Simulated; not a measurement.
## CdSiN2 (ordering on zincblende) from LDA to hybrids

All numbers come from a PAW code. Non-magnetic throughout. Whether this structure exists isn't addressed.

CdSiN2 as one 4-atom ordering (R3m) on the zincblende lattice, relaxed with r2SCAN. Around Cd lie 4 N at 2.15–2.30 Å; around Si lie 4 N at 1.62–1.92 Å; around N lie 1 Si at 1.62 Å and 3 Cd at 2.15 Å; around N lie 3 Si at 1.92 Å and 1 Cd at 2.30 Å.

Space group R3m:H (No. 160). a = 3.128 Å, b = 3.128 Å, c = 17.175 Å, α = 90.00°, β = 90.00°, γ = 120.00°

| atom | site | symmetry | x | y | z |
| --- | --- | --- | --- | --- | --- |
| Cd | 3a | 3m | 0.6667 | 0.3333 | 0.3300 |
| Si | 3a | 3m | 0.3333 | 0.6667 | 0.1590 |
| N | 3a | 3m | 0.3333 | 0.6667 | 0.0647 |
| N | 3a | 3m | 0.6667 | 0.3333 | 0.1963 |

Relaxed lattice by functional, symmetry kept:
```tsv
functional	k mesh	a (Å)	c (Å)	volume (Å³/atom)
PBE	8×8×8	3.164	17.273	12.48
r2SCAN	8×8×8	3.128	17.175	12.13
PBEsol	8×8×8	3.126	17.080	12.05
LDA	8×8×8	3.098	16.914	11.71
HSE06	6×6×6	3.129	17.085	12.07
```

Gaps on the r2SCAN cell, each the least over its mesh and the special points:
```tsv
level	k mesh	gap (eV)	kind	edges	least direct gap (eV)	rough cost
LDA	10×10×10	none (overlap 0.01)	–	–	–	17 core-seconds
PBE	10×10×10	none (overlap 0.01)	–	–	–	16 core-seconds
PBE+SOC	10×10×10	none (overlap 0.01)	–	–	–	80 core-seconds
r2SCAN	10×10×10	0	–	–	–	30 core-seconds
HSE06	6×6×6	0.63	direct	Γ	0.63	4 core-minutes
```
All runs use a smearing of 0.02 eV.
Wave cutoffs: 420 eV, 500 eV (r2SCAN).
Points off the special ones are mesh points or PBE's searched band edges, reused at the other levels.
Costs come from shared machines and give only the order; PBE's includes the band path. The runs had 2 threads of Arm Neoverse V1, with other jobs on the host.

HSE06 gives a direct gap of 0.63 eV at Γ. With PBE+SOC the bands overlap by 0.01 eV (counted from 1, band 34 peaks at Γ and band 35 bottoms out at Γ–T (0.20 of the way from Γ)): no gap.

The levels disagree on the kind of gap: direct with HSE06; zero gap with r2SCAN; no gap with LDA, PBE, PBE+SOC.

Only the levels marked +SOC include spin-orbit coupling.

Gaps or overlaps of about a tenth of an eV are at the limit of these meshes: between the points read a gap can be smaller or closed.
